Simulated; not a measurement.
This Al3Si2N3 structure is the end of a relaxation. The cell was found from a proposed guess, not taken from experiment.

Method: DFT PBE, scalar-relativistic, plane waves, PAW. Cutoff 420 eV, Γ-centred mesh, Gaussian smearing, no spin polarisation.

```
Al Si N
1.0
     3.11072    0.00000    0.00000
     0.00000    3.36847    0.00000
     0.00000    0.00000    9.62081
Al Si N
3 2 3
Direct
  0.50000 0.50000 0.69375
  0.00000 0.00000 0.48196
  0.50000 0.50000 0.26064
  0.00000 0.00000 0.04747
  0.00000 0.50000 0.89297
  0.50000 0.00000 0.59401
  0.00000 0.50000 0.37407
  0.50000 0.00000 0.15512
```

Formation energies are uncorrected and refer to the elements' standard structures at the same level (N₂ as a molecule).

Question: Find its symmetry and describe it.

Answer: Pmm2 (No. 25). Conventional cell: a = 3.111 Å, b = 3.368 Å, c = 9.621 Å. Around Al on its first site lie 2 N at 1.94 Å and 2 Si at 2.47 Å; Al on its second site has 4 N at 1.89–1.98 Å; Si on its first site is surrounded by 2 N at 1.87 Å and 2 Si at 2.25 Å; around N on its first site lie 4 Al at 1.89–1.94 Å; 4 more sites not described.

Question: What is its formation energy per atom?

Answer: −0.68 eV/atom.

Question: Is it a metal?

Answer: Yes, bands cross the Fermi level on the 10×10×4 mesh.

The last run used a 10×10×4 mesh (in the run's order of axes) for its 8-atom cell and Gaussian smearing of 0.10 eV. A later test with randomly moved atoms came back to the same energy, though modes that don't fit the test's cell weren't probed. Another cell of the same search, in P3m1, lies 59 meV/atom lower, so this cell isn't the stable form at this level.

Wall-clock times with 8 atoms in the input, where recorded: PBE single point (2 runs), 11 s each; PBE cell relaxation (3 runs), 16 to 65 s each. They ran on one thread of AMD EPYC 9R45 (Zen 5). Launch command: `dft run input.yaml --threads 1 --pin off --max-ram 2560MiB --backend cpu --events-out ev --progress --plain --runs-dir out`. This isn't a like-for-like benchmark. The hosts were shared, so the times are rough. The program was a development build.
